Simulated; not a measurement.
**Which arrangement of a defect in monoclinic HfO2 is lowest?**

Calculated with an electronic-structure code (density functional theory, PAW, plane waves); no spin–orbit coupling unless a column names it. Supercell Hf32O63, charge +2, a = 10.192 Å, b = 10.353 Å, c = 10.541 Å, α = 90.00°, β = 99.61°, γ = 90.00°, the single k point (¼, ¼, ¼) without its symmetry partners. All starts hold the same atoms, so total energies compare directly. Each was relaxed with PBEsol in a fixed cell; other functionals are single points on PBEsol atoms.

Starts (places in fractions of the cell):
- start 1: an O vacancy at (0.276, 0.629, 0.510)
- start 2: an O vacancy at (0.464, 0.419, 0.580)

Task: Which start is likely to end lowest, and by about how much?

Result: PBEsol: start 2, by 0.73 eV over the next; HSE06: start 2, by 0.78 eV over the next.

```csv
start,PBEsol energy above the lowest (eV),HSE06 energy above the lowest (eV),"moment (μB; PBEsol, HSE06)",nearest atoms at the end (Å)
start 1,0.73,0.78,0.0; 0 (no spin),"O 2.22, O 2.30, Hf 2.33, Hf 2.34"
start 2,0.00,0.00,0.0; 0 (no spin),"O 2.17, Hf 2.27, Hf 2.28, Hf 2.30"
```

The functionals agree on the lowest. By HSE06 the Boltzmann weight of the second against the lowest is about 0.0001 at 1000 K, before site counts and vibrations.

Nearest atoms count from the first placed atom, else from the first vacant site. Each end is a point of small forces, not tested as a minimum, and a lower structure may exist that no start reached.

Run times: 5 timed runs behind this (inputs of 95 atoms) took 10 s to 2 min of wall time each (median 34 s), on one NVIDIA GB300 or H100 GPU, with 4 to 11 threads of AMD EPYC 7R13 or Arm Neoverse V2. The hosts were shared with other jobs. The program was a development build.
